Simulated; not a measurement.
Cu started in the widest void in zincblende BeS, 65 atoms, charge +1

Computed with DFT, PBEsol, PAW, plane waves.

Command:

```sh
dft run in.yaml --threads 8 --pin off --max-ram 118750MiB --runs-dir r --events-out ev --progress --plain --backend cuda --devices 0,
```

The input less its lattice and atoms:

```yaml
crystal:
  symmetry: { detect: false }
kpoints:
  mp_grid: { grid: [1, 1, 1], shift: [0.25, 0.25, 0.25] }
hamiltonian:
  xc: pbesol
total_charge: 1
scf:
  occupations: { method: fermi_dirac, width: 0.01 }
relax:
  f_tol: 0.03
  max_steps: 80
  escape_saddle: false
  adjacent_minimum: "off"
output:
  forces: true
  eigenvalues: true
  populations: true
  charged_corrections: { epsilon: 7.1 }
```

Start:

```
Be S Cu
1.0
     9.67599    0.00000    0.00000
     0.00000    9.67599    0.00000
     0.00000    0.00000    9.67599
Be S Cu
32 32 1
Direct
  0.00212 0.00136 0.00200
  0.00078 0.00058 0.49946
  0.99826 0.50378 0.00316
  0.99574 0.50255 0.49926
  0.49732 0.99919 0.99970
  0.49998 0.00084 0.50207
  0.50122 0.50126 0.00109
  0.49850 0.50044 0.50097
  0.24887 0.24703 0.99825
  0.24977 0.25217 0.49827
  0.24953 0.75198 0.00285
  0.25439 0.75102 0.49863
  0.74964 0.24958 0.99872
  0.74994 0.25530 0.49922
  0.75001 0.75034 0.99875
  0.75077 0.74969 0.50462
  0.24999 0.99840 0.25011
  0.24555 0.99768 0.74872
  0.25005 0.49990 0.24955
  0.25073 0.49984 0.74779
  0.75168 0.00388 0.24741
  0.75113 0.99875 0.75422
  0.74679 0.49623 0.24926
  0.74975 0.49838 0.74740
  0.99948 0.24831 0.24926
  0.00090 0.24957 0.75130
  0.00257 0.75271 0.24697
  0.00108 0.75036 0.75270
  0.50012 0.24987 0.24925
  0.49950 0.24808 0.75223
  0.49949 0.74965 0.24574
  0.50122 0.75140 0.75156
  0.12700 0.12529 0.12565
  0.12467 0.12202 0.62526
  0.12405 0.62420 0.12365
  0.12397 0.62230 0.62210
  0.62702 0.12740 0.12431
  0.62685 0.12201 0.62045
  0.62330 0.62472 0.12503
  0.62621 0.62764 0.62394
  0.37674 0.37948 0.12222
  0.37882 0.37793 0.62556
  0.37590 0.87521 0.12384
  0.37208 0.87833 0.62240
  0.87692 0.37332 0.12365
  0.87313 0.37719 0.62533
  0.87461 0.87159 0.12810
  0.87554 0.87395 0.62541
  0.37807 0.12618 0.37537
  0.37782 0.12621 0.87225
  0.36979 0.62320 0.37607
  0.37149 0.62380 0.87398
  0.87497 0.12644 0.37495
  0.87616 0.12478 0.87591
  0.87596 0.62323 0.37363
  0.87394 0.62401 0.87056
  0.11992 0.37137 0.37208
  0.12598 0.37703 0.87385
  0.12468 0.87471 0.37182
  0.12465 0.87511 0.87425
  0.62424 0.37350 0.37438
  0.62560 0.37366 0.87246
  0.62466 0.87929 0.37650
  0.62710 0.87499 0.87581
  0.37284 0.37756 0.37239
```

Steps:

```csv
step,energy less the first (eV),largest force component (eV/Å)
start,0.000,1.476
1,-0.720,0.840
2,-0.990,0.034
3,-0.990,0.034
4,-0.991,0.018
```

A structure on the way, about -0.72 eV from the start:

```xyz
65
Lattice="9.6760 0.0000 0.0000 0.0000 9.6760 0.0000 0.0000 0.0000 9.6760" Properties=species:S:1:pos:R:3 pbc="T T T"
Be    0.0032    0.0066    9.6611
Be    9.6714    0.0024    4.8294
Be    9.6666    4.8551    0.0126
Be    9.6469    4.8777    4.8525
Be    4.8165    9.6628    9.6621
Be    4.8575    0.0004    4.8556
Be    4.8492    4.8502    0.0084
Be    4.8629    4.8722    4.8904
Be    2.3904    2.3882    9.6487
Be    2.3834    2.3943    4.8575
Be    2.4193    7.2677    9.6688
Be    2.4366    7.2633    4.8378
Be    7.2583    2.4156    9.6623
Be    7.2593    2.4247    4.8462
Be    7.2587    7.2737    9.6619
Be    7.2654    7.2674    4.8672
Be    2.3957    9.6583    2.3976
Be    2.3916    9.6485    7.2331
Be    2.3889    4.8790    2.3786
Be    2.4105    4.8515    7.2609
Be    7.2657    0.0064    2.4124
Be    7.2623    9.6636    7.2695
Be    7.2549    4.8401    2.4129
Be    7.2742    4.8257    7.2550
Be    9.6697    2.4090    2.4001
Be    9.6647    2.4137    7.2649
Be    9.6734    7.2895    2.4031
Be    9.6728    7.2602    7.2760
Be    4.8852    2.3772    2.3869
Be    4.8368    2.4002    7.2952
Be    4.8554    7.2627    2.3671
Be    4.8547    7.2672    7.2662
S     1.2079    1.2056    1.1950
S     1.1849    1.1821    6.0625
S     1.1808    6.0768    1.1810
S     1.2091    6.0453    6.0442
S     6.0803    1.1910    1.1818
S     6.0439    1.2019    6.0446
S     6.0509    6.0469    1.1991
S     6.0836    6.0785    6.0645
S     3.6343    3.6382    1.1859
S     3.6461    3.6483    6.0688
S     3.6279    8.4644    1.1944
S     3.6264    8.4744    6.0265
S     8.4702    3.6283    1.2010
S     8.4539    3.6370    6.0413
S     8.4671    8.4631    1.2130
S     8.4767    8.4632    6.0476
S     3.6409    1.2026    3.6186
S     3.6302    1.2074    8.4510
S     3.6139    6.0532    3.6286
S     3.6289    6.0449    8.4558
S     8.4711    1.2200    3.6161
S     8.4600    1.2062    8.4610
S     8.4731    6.0496    3.6343
S     8.4640    6.0488    8.4611
S     1.1726    3.6131    3.6161
S     1.2082    3.6287    8.4521
S     1.2090    8.4662    3.6119
S     1.2095    8.4664    8.4532
S     6.0656    3.6285    3.6291
S     6.0524    3.6293    8.4609
S     6.0368    8.4737    3.6320
S     6.0580    8.4732    8.4658
Cu    3.6148    3.6518    3.6081
```

End:

```xyz
65
Lattice="9.6760 0.0000 0.0000 0.0000 9.6760 0.0000 0.0000 0.0000 9.6760" Properties=species:S:1:pos:R:3 pbc="T T T"
Be    9.6680    9.6700    9.6631
Be    9.6602    9.6625    4.8258
Be    9.6608    4.8333    9.6567
Be    9.6611    4.8558    4.8489
Be    4.8304    9.6621    9.6550
Be    4.8526    9.6643    4.8485
Be    4.8537    4.8556    9.6570
Be    4.9222    4.9260    4.9177
Be    2.3945    2.3960    9.6506
Be    2.3396    2.3415    4.9022
Be    2.4198    7.2696    9.6556
Be    2.3993    7.2729    4.8510
Be    7.2674    2.4225    9.6557
Be    7.2696    2.4025    4.8512
Be    7.2578    7.2604    9.6671
Be    7.2717    7.2745    4.8286
Be    2.3943    9.6566    2.3894
Be    2.4189    9.6617    7.2631
Be    2.3398    4.9084    2.3353
Be    2.3990    4.8575    7.2670
Be    7.2672    9.6623    2.4153
Be    7.2576    9.6740    7.2538
Be    7.2710    4.8583    2.3954
Be    7.2713    4.8348    7.2682
Be    9.6548    2.3971    2.3906
Be    9.6596    2.4220    7.2631
Be    9.6604    7.2695    2.4150
Be    9.6707    7.2602    7.2536
Be    4.9055    2.3408    2.3332
Be    4.8537    2.4019    7.2655
Be    4.8547    7.2725    2.3949
Be    4.8318    7.2747    7.2677
S     1.2038    1.2063    1.1997
S     1.1754    1.1779    6.0778
S     1.1762    6.0843    1.1718
S     1.2079    6.0536    6.0474
S     6.0823    1.1777    1.1707
S     6.0505    1.2108    6.0470
S     6.0514    6.0537    1.2043
S     6.0911    6.0933    6.0873
S     3.6249    3.6259    1.1741
S     3.6338    3.6375    6.0763
S     3.6296    8.4678    1.2024
S     3.6299    8.4713    6.0470
S     8.4661    3.6321    1.2035
S     8.4682    3.6329    6.0476
S     8.4670    8.4690    1.2045
S     8.4692    8.4720    6.0475
S     3.6238    1.1807    3.6190
S     3.6290    1.2087    8.4611
S     3.6348    6.0817    3.6307
S     3.6305    6.0534    8.4649
S     8.4655    1.2100    3.6255
S     8.4666    1.2111    8.4626
S     8.4692    6.0541    3.6267
S     8.4691    6.0537    8.4658
S     1.1784    3.6266    3.6207
S     1.2069    3.6314    8.4620
S     1.2071    8.4681    3.6249
S     1.2085    8.4687    8.4626
S     6.0809    3.6379    3.6299
S     6.0509    3.6324    8.4645
S     6.0507    8.4710    3.6263
S     6.0517    8.4716    8.4651
Cu    3.6408    3.6384    3.6336
```

The run converged.

Time: 4.6 s of wall time on one NVIDIA GB300 with 8 processor threads, on a host shared with other runs; peak host memory 1.9 GiB.

Q: How much energy did the relaxation gain, and which atom moved most?

A: 0.99 eV in 4 steps, from a start with small random displacements (neighbours that lie too close to an added atom are first pushed off); atom 10 (Be) moved 0.15 Å, the median atom 0.04 Å (drift of the whole cell removed).
